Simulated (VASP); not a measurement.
The system is GePd.

```
Ge Pd
1.0
     3.17167    0.00000    0.00000
     0.00000    3.17167    0.00000
     0.00000    0.00000    3.17167
Ge Pd
1 1
Direct
  0.00000 0.00000 0.00000
  0.50000 0.50000 0.50000
```

The cell was built by a generator and needn't be a form met in nature.

Base run:

| Property | Result |
| --- | --- |
| Program | VASP 6.6.1 |
| Functional | PBE |
| Potentials or basis | VASP PAW PBE potentials, release 64 (Ge_d, Pd) |
| Cutoff | 520 eV |
| k mesh | 8 × 8 × 8 |
| Occupations | fermi-dirac, width 0.05 eV |
| Spin | no spin polarisation |
| Hubbard terms | Pd d U = 4 eV |

Its results: band gap on the k mesh none (metal or under the smearing width); pressure -3.5 GPa.

Problem. The run is repeated on the same cell with these changes: hubbard terms from Pd d U = 4 eV to Pd d U = 8 eV. What comes out?

Solution. Band gap on the k mesh none (metal or under the smearing width); pressure -8.9 GPa.

Caveats: U without spin polarisation on a metal has little footing; the U is typed as a test and isn't derived for this compound.

Not every run made on this cell is shown here.

Of two timed runs behind this (PBE+U single point; inputs of 2 atoms), the shorter needed 6.5 s of wall time and the longer 6.7 s, on one MPI rank of Intel Xeon Platinum 8488C (Sapphire Rapids). Launch command: `mpirun -np 1 vasp_std > vasp.out`. The hosts were shared with other jobs.
